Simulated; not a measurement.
Ca$_{3}$SnO: vibrational free energy, entropy and heat capacity

All numbers below come from DFT PBE, scalar-relativistic, plane waves, PAW. Settings: 420 eV plane-wave cutoff, Γ-centred 8×8×8 mesh, Fermi-Dirac smearing of 0.15 eV. No spin polarisation. Phonons by linear response, acoustic sum rule imposed.

Equilibrium structure at this level:
```
CELL_PARAMETERS angstrom
4.84369 0.00000 0.00000
0.00000 4.84369 0.00000
0.00000 0.00000 4.84369
ATOMIC_POSITIONS crystal
Ca 0.00000 0.50000 0.50000
Ca 0.50000 0.50000 0.00000
Ca 0.50000 0.00000 0.50000
Sn 0.00000 0.00000 0.00000
O 0.50000 0.50000 0.50000
```

The cell has the antiperovskite type, in a space group that the Crystallography Open Database lists for this formula; it was reached from a generator's guess. In a metal, frequencies and elastic constants depend on the k mesh and the smearing, soft modes and shear constants most. Some empty bands missed the eigensolver's threshold. Spin–orbit coupling is left out, which matters for heavy elements. A semilocal functional can close a gap that the real compound has.

Force constants from linear response on a 2×2×2 q mesh, interpolated to a fine mesh.

Phonon density of states, in bins of 10 cm⁻¹:
bin centre (cm⁻¹), share of modes (%) and a bar:
```
        5        0.0
       15        0.0
       25        0.1
       35        0.2 #
       45        0.4 #
       55        0.8 ##
       65        1.4 ####
       75        4.4 ##############
       85        6.4 #####################
       95        9.3 ##############################
      105        3.0 ##########
      115        5.8 ###################
      125        4.3 ##############
      135        3.4 ###########
      145        2.8 #########
      155        5.2 #################
      165        3.5 ###########
      175        3.3 ###########
      185        2.7 #########
      195        3.7 ############
      205        4.9 ################
      215        4.0 #############
      225        2.8 #########
      235        1.0 ###
      245        0.8 ###
      255        1.0 ###
      265        1.1 ####
      275        4.0 #############
      285        4.3 ##############
      295        3.1 ##########
      305        2.7 #########
      315        2.9 #########
      325        3.6 ############
      335        1.4 #####
      345        0.8 ###
      355        0.5 ##
      365        0.2 #
      375        0.0
```

**Question.** How much zero-point energy does an atom carry?

**Answer.** 33.8 meV.

**Question.** How large are the vibrational entropy and heat capacity at 300 K?

**Answer.** S = 3.87 k_B and C_V = 2.79 k_B per atom, 93 % of the Dulong–Petit value.

**Question.** Tabulate them against temperature.

**Answer.**
```
T (K)  F_vib (meV/atom)  S (k_B/atom)  C_V (k_B/atom)
  100              29.9          1.25            1.79
  200              12.2          2.78            2.56
  300             -16.7          3.87            2.79
  400             -53.7          4.69            2.88
  500             -97.0          5.33            2.92
  600            -145.3          5.87            2.94
  700            -197.9          6.32            2.96
  800            -254.1          6.72            2.97
  900            -313.5          7.07            2.97
 1000            -375.8          7.38            2.98
```

The PBE phonon run behind this needed 17 min (wall time) on one thread of Arm Neoverse V2, with a peak memory of 1.5 GiB. The command was `dft run input.yaml --threads 1 --pin off --max-ram 2560MiB --backend cpu --events-out ev --progress --plain --runs-dir out`. The host was shared, and the program was a development build.
